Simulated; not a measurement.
Theory: DFT PBE, scalar-relativistic, plane waves, PAW, and for the lanthanide a 4f-in-core norm-conserving potential. Settings: cutoff 690 eV, Γ-centred meshes spaced at most about 0.3 Å⁻¹, and about 0.25 Å⁻¹ or finer for metals (2π included), Gaussian smearing. Spin is collinear.

These are static total energies at zero pressure.

Two relaxed structures of Ho₄Ti:

A. (parallel moments up to 0.8 μB)

```cif
data_structure
_symmetry_space_group_name_H-M 'I4/mmm'
_symmetry_Int_Tables_number 139
_cell_length_a 5.3945
_cell_length_b 5.3945
_cell_length_c 10.3072
_cell_angle_alpha 90.000
_cell_angle_beta 90.000
_cell_angle_gamma 90.000
_cell_volume 299.95
loop_
_atom_site_label
_atom_site_type_symbol
_atom_site_symmetry_multiplicity
_atom_site_Wyckoff_symbol
_atom_site_fract_x
_atom_site_fract_y
_atom_site_fract_z
_atom_site_occupancy
Ho1 Ho 4 c 0.00000 0.50000 0.00000 1
Ho2 Ho 4 e 0.00000 0.00000 0.28168 1
Ti1 Ti 2 a 0.00000 0.00000 0.00000 1
```

B. (parallel moments up to 1.4 μB)

```cif
data_structure
_symmetry_space_group_name_H-M 'I4/mmm'
_symmetry_Int_Tables_number 139
_cell_length_a 8.7588
_cell_length_b 8.7588
_cell_length_c 3.8214
_cell_angle_alpha 90.000
_cell_angle_beta 90.000
_cell_angle_gamma 90.000
_cell_volume 293.16
loop_
_atom_site_label
_atom_site_type_symbol
_atom_site_symmetry_multiplicity
_atom_site_Wyckoff_symbol
_atom_site_fract_x
_atom_site_fract_y
_atom_site_fract_z
_atom_site_occupancy
Ho1 Ho 8 j 0.77598 0.50000 0.00000 1
Ti1 Ti 2 a 0.00000 0.00000 0.00000 1
```

**Question.** Which would you expect to be lower, and how large is the difference?

**Answer.** B is lower, by 71 meV/atom. A has space group I4/mmm (No. 139), 30.0 Å³/atom and no gap on its mesh; B has space group I4/mmm (No. 139), 29.3 Å³/atom and no gap. Counting all near atoms (those within 1.25 times the shortest distance at each site; a plus sign parts nearer from farther groups; a slash parts the counts of unlike sites), A has Ho 2/1+4, Ti 6 and B has Ho 8+2, Ti 8+2. Even the lower one lies +0.31 eV/atom against the reference forms of the elements (uncorrected), so neither is stable at this level. In A, Ho on a site of symmetry mmm is surrounded by 2 Ti at 2.70 Å, 4 Ho at 3.51 Å and 8 Ho at 3.81–3.96 Å; around Ho on a site of symmetry 4mm lie 1 Ti at 2.90 Å, 4 Ho at 3.51 Å and 8 Ho at 3.87–3.96 Å; Ti is surrounded by 4 Ho at 2.70 Å and 2 Ho at 2.90 Å. In B, Ho has 2 Ti at 3.08 Å, 6 Ho at 3.37–3.42 Å and 3 Ho at 3.82–3.92 Å; Ti is surrounded by 8 Ho at 3.08 Å and 2 Ti at 3.82 Å. Both come from invented guesses.

The magnetic state reached may not be the lowest. Cells relaxed within their symmetry can be saddle points. Some types were kept out of the candidates beforehand, so the set may lack a known form.

The lanthanide is trivalent by construction, without f bands, f moments or other valences.
